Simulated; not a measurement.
## Structure search for Al2B3N5

Computed with DFT PBE, scalar-relativistic, plane waves, PAW. Settings: cutoff 420 eV, Γ-centred meshes spaced at most about 0.3 Å⁻¹ (2π included), Gaussian smearing. No spin polarisation.

Formation energies are uncorrected and refer to the elements' standard structures at the same level (N₂ as a molecule).

All energies are static (0 K, no zero-point motion). The comparison covers the computed candidates alone. Weakly bound directions are ill-defined at this level, which has no dispersion term (Cm), and this can change margins and order among such cells. Kohn–Sham gaps at this level usually fall short of measured ones.

Invented guesses were relaxed alike, and ends that match in structure were merged. ΔE counts from the first row. Coordination counts N atoms around Al and B (those within 1.25 times the shortest such distance or 1.15 times the sum of covalent radii; the shortest distance is added where it is long for a bond; a slash parts the counts of unlike sites). The ends were matched against large subsets of the Crystallography Open Database and the Materials Project, so a missing match doesn't prove that a structure is unreported.

```
#                                       reached from  type and space group  atoms  Å³/atom            coordination  ΔE (meV/atom)  gap on mesh (eV)  in databases
1  B/Al ordered on a cell of BN, changed on relaxing            C2 (No. 5)     10      9.7               Al 4, B 3              0              2.56      no match
2                       B/Al ordered on a cell of BN            Cm (No. 8)     10     10.8               Al 3, B 3            186              2.65      no match
3                Al and B ordered on rock salt sites      I4/mmm (No. 139)     10      6.9  Al 6, B 1/6 from 1.9 Å           1184              0.14      no match
```

The lowest: Space group C2 (No. 5), monoclinic, a = 13.347 Å, b = 4.564 Å, c = 3.286 Å, β = 104.0°. Around Al lie 4 N at 1.82–1.95 Å; around B on a site of symmetry 1 lie 3 N at 1.44–1.52 Å; B on a site of symmetry 2 is surrounded by 3 N at 1.44–1.51 Å; around N on a site of symmetry 1 lie 2 B at 1.44 Å and 1 Al at 1.82 Å; around N on a second site of symmetry 1 lie 1 B at 1.52 Å and 3 Al at 1.88–1.95 Å; 1 more site not described. Its energy over the elements is −1.133 eV/atom. Whether it is stable depends on the other phases of the system, which aren't compared here. An observed structure of this formula, if there is one, may be missing.

```cif
data_structure
_symmetry_space_group_name_H-M 'C2'
_symmetry_Int_Tables_number 5
_cell_length_a 13.3470
_cell_length_b 4.5637
_cell_length_c 3.2857
_cell_angle_alpha 90.000
_cell_angle_beta 104.014
_cell_angle_gamma 90.000
_cell_volume 194.18
loop_
_atom_site_label
_atom_site_type_symbol
_atom_site_symmetry_multiplicity
_atom_site_Wyckoff_symbol
_atom_site_fract_x
_atom_site_fract_y
_atom_site_fract_z
_atom_site_occupancy
Al1 Al 4 c 0.77723 0.57373 0.77668 1
B1 B 4 c 0.59422 0.60329 0.09536 1
B2 B 2 a 0.00000 0.59043 0.00000 1
N1 N 4 c 0.90673 0.41848 0.90492 1
N2 N 4 c 0.79638 0.98174 0.79564 1
N3 N 2 a 0.00000 0.92189 0.00000 1
```

The second: Space group Cm (No. 8), monoclinic, a = 4.641 Å, b = 14.171 Å, c = 3.831 Å, β = 120.9°. Al has 3 N at 1.78–1.81 Å; B on a site of symmetry 1 is surrounded by 3 N at 1.46–1.49 Å; B on a site of symmetry m is surrounded by 3 N at 1.45–1.53 Å; around N on a site of symmetry 1 lie 2 B at 1.45–1.46 Å and 1 Al at 1.78 Å; 2 more sites not described. Counting N atoms around Al and B, the first has Al 4, B 3 and the second has Al 3, B 3. Cells relaxed within their symmetry can be saddle points.

```xyz
10
Lattice="2.3203 -7.0855 0.0000 2.3203 7.0855 0.0000 -1.9671 0.0000 3.2877" Properties=species:S:1:pos:R:3 pbc="T T T"
Al    1.8245   -2.7695    0.0464
Al    1.8245    2.7695    0.0464
B     2.2021    1.2362    3.2759
B     1.8061    0.0000    0.0014
B     2.2021   -1.2362    3.2759
N     0.9882    1.1972    0.0032
N     1.3669    0.0000    3.2802
N     0.9882   -1.1972    0.0032
N     1.6319   -2.5951    3.2309
N     1.6319    2.5951    3.2309
```

Some structure types and database cells were kept out of the candidates from the start, so a known form may be missing.
